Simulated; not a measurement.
Level of theory: DFT PBE, scalar-relativistic, plane waves, PAW. All cells share a 420 eV cutoff and Γ-centred k meshes spaced at most about 0.3 Å⁻¹ (about 0.25 or finer for metals, 2π included). No spin polarisation.

Each guess is relaxed in cell and atoms at zero pressure, on a coarse mesh first where it starts far from rest and then on a converged one. The steps can't lower the symmetry of the start, but it can rise. Energies are static (0 K, no zero-point motion).

Two unrelaxed guesses for SiB2:

Guess 1.

```cif
data_structure
_symmetry_space_group_name_H-M 'I-4m2'
_symmetry_Int_Tables_number 119
_cell_length_a 3.1335
_cell_length_b 3.1335
_cell_length_c 7.7543
_cell_angle_alpha 90.000
_cell_angle_beta 90.000
_cell_angle_gamma 90.000
_cell_volume 76.14
loop_
_atom_site_label
_atom_site_type_symbol
_atom_site_symmetry_multiplicity
_atom_site_Wyckoff_symbol
_atom_site_fract_x
_atom_site_fract_y
_atom_site_fract_z
_atom_site_occupancy
Si1 Si 2 c 0.00000 0.50000 0.25000 1
B1 B 4 e 0.00000 0.00000 0.37990 1
```

Guess 2.

```cif
data_structure
_symmetry_space_group_name_H-M 'Immm'
_symmetry_Int_Tables_number 71
_cell_length_a 3.2250
_cell_length_b 4.1583
_cell_length_c 4.5614
_cell_angle_alpha 90.000
_cell_angle_beta 90.000
_cell_angle_gamma 90.000
_cell_volume 61.17
loop_
_atom_site_label
_atom_site_type_symbol
_atom_site_symmetry_multiplicity
_atom_site_Wyckoff_symbol
_atom_site_fract_x
_atom_site_fract_y
_atom_site_fract_z
_atom_site_occupancy
Si1 Si 2 a 0.00000 0.00000 0.00000 1
B1 B 4 h 0.00000 0.87124 0.50000 1
```

Question: Which guess leads to the lower structure, and by how much?

Answer: Guess 1 ends lower, by 64 meV/atom. Guess 1: I-4m2 at 12.7 Å³/atom → I-4m2 at 14.6 Å³/atom; Guess 2: Immm at 10.2 Å³/atom → Immm at 9.7 Å³/atom. Counting B atoms around Si (those within 1.25 times the shortest such distance or 1.15 times the sum of covalent radii), the end of guess 1 has Si 4 and the end of guess 2 has Si 8. The end of guess 1 and the end of guess 2 both hold B–B pairs. End of guess 1. Conventional cell: a = 3.519 Å, c = 7.092 Å. Si has 4 B at 2.01 Å; B is surrounded by 1 B at 1.59 Å and 2 Si at 2.01 Å. End of guess 2. Conventional cell: a = 2.998 Å, b = 4.136 Å, c = 4.676 Å. Si is surrounded by 8 B at 2.14–2.22 Å; B has 1 B at 1.63 Å and 4 Si at 2.14–2.22 Å.

Ends held by symmetry can be saddle points. Neither end is the lowest form computed: that has space group R3m (No. 160) and lies 247 meV/atom below the better end. Even the lowest of the cells shown lies +0.66 eV/atom against the elements. Some types were kept out of the candidates beforehand, so the set may lack a known form.
